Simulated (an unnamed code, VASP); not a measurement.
One calculation of CsBr, two programs

```
CELL_PARAMETERS angstrom
0.00000 4.09177 4.29922
4.09177 0.00000 4.29922
4.09177 4.09177 0.00000
ATOMIC_POSITIONS crystal
Cs 0.00000 0.00000 0.00000
Br 0.25000 0.25000 0.25000
```

Change from the starting cell: uniaxial_z strain +5.1%.

Alike in both runs: task single point; functional PBE; k mesh 6 × 6 × 6; occupations fermi-dirac, width 0.02 eV; no spin polarisation.

|  | VASP | unnamed code |
| --- | --- | --- |
| version | VASP 6.6.1 | unnamed code |
| potentials or method | VASP PAW PBE potentials, release 64 (Cs_sv, Br) | plane waves, PAW |
| plane-wave cutoff (eV) | 520 | 420 |
| valence electrons in the cell | 16 | 16 |

|  | VASP | unnamed code | unnamed code less VASP |
| --- | --- | --- | --- |
| gap on the k mesh at the Fermi level (eV) | 3.90 | 3.90 | +0.002 |
| pressure (GPa) | -0.3 | -0.3 | -0.01 |

With one functional, cell and mesh, what is left measures potentials, basis and numerics. The unnamed code warned: «xc_potential_rough_in_thin_density».

Caveats: spin-orbit coupling is left out, which moves the levels of the heavy elements. A k mesh can miss the band edges.

Run times:

- unnamed code: 4.8 s of wall time on 4 threads (processor not recorded), started by `dft run input.yaml --threads 4 --pin off --max-ram 3686MiB --backend cpu --events-out ev --progress --plain --runs-dir out`.

Each time is that of a single run on a shared host, so it is rough. A run may also have computed things that aren't shown. The unnamed code was a development build.
